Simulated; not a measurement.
Level of theory: DFT PBE, scalar-relativistic, plane waves, PAW. Settings: cutoff 420 eV, Γ-centred meshes spaced at most about 0.3 Å⁻¹ (2π included), Gaussian smearing. No spin polarisation.

Temperature and zero-point effects are left out.

**Question.** Order these relaxed structures of Al₃BP₄ by energy, lowest first, with the energy over the lowest of them.
1.

Space group Pmn2_1 (No. 31). a = 7.431 Å, b = 6.433 Å, c = 6.119 Å, α = 90.00°, β = 90.00°, γ = 90.00°
```tsv
atom	site	symmetry	x	y	z
Al	2a	m..	0.5000	0.8465	0.9977
Al	4b	1	0.7475	0.6728	0.4990
B	2a	m..	0.0000	0.8288	0.9984
P	2a	m..	0.0000	0.8214	0.3278
P	4b	1	0.2210	0.6808	0.8877
P	2a	m..	0.5000	0.8786	0.3878
```

2.

Space group R3m:H (No. 160). a = 3.732 Å, b = 3.732 Å, c = 37.097 Å, α = 90.00°, β = 90.00°, γ = 120.00°
| atom | site | symmetry | x | y | z |
| --- | --- | --- | --- | --- | --- |
| Al | 3a | 3m | 0.6667 | 0.3333 | 0.0794 |
| Al | 3a | 3m | 0.3333 | 0.6667 | 0.1670 |
| Al | 3a | 3m | 0.0000 | 0.0000 | 0.2547 |
| B | 3a | 3m | 0.6667 | 0.3333 | 0.3319 |
| P | 3a | 3m | 0.6667 | 0.3333 | 0.2786 |
| P | 3a | 3m | 0.6667 | 0.3333 | 0.0151 |
| P | 3a | 3m | 0.3333 | 0.6667 | 0.1032 |
| P | 3a | 3m | 0.0000 | 0.0000 | 0.1908 |

3.

Space group P-43m (No. 215). a = 5.277 Å, b = 5.277 Å, c = 5.277 Å, α = 90.00°, β = 90.00°, γ = 90.00°
| atom | site | symmetry | x | y | z |
| --- | --- | --- | --- | --- | --- |
| Al | 3c | -42.m | 0.5000 | 0.0000 | 0.5000 |
| B | 1a | -43m | 0.0000 | 0.0000 | 0.0000 |
| P | 4e | .3m | 0.2259 | 0.7741 | 0.7741 |

**Answer.** 1 (0 meV/atom), 3 (55 meV/atom), 2 (96 meV/atom). Counting P atoms around Al and B (those within 1.25 times the shortest such distance or 1.15 times the sum of covalent radii, 1.27 where that leaves under three; a plus sign parts nearer from farther groups): cell 1 has Al 4, B 4; cell 3 has Al 4, B 4; cell 2 has Al 4, B 1+3. All come from invented guesses.

Cells relaxed within their symmetry can be saddle points. Some structure types and database cells were kept out of the candidates from the start, so a known form may be missing.
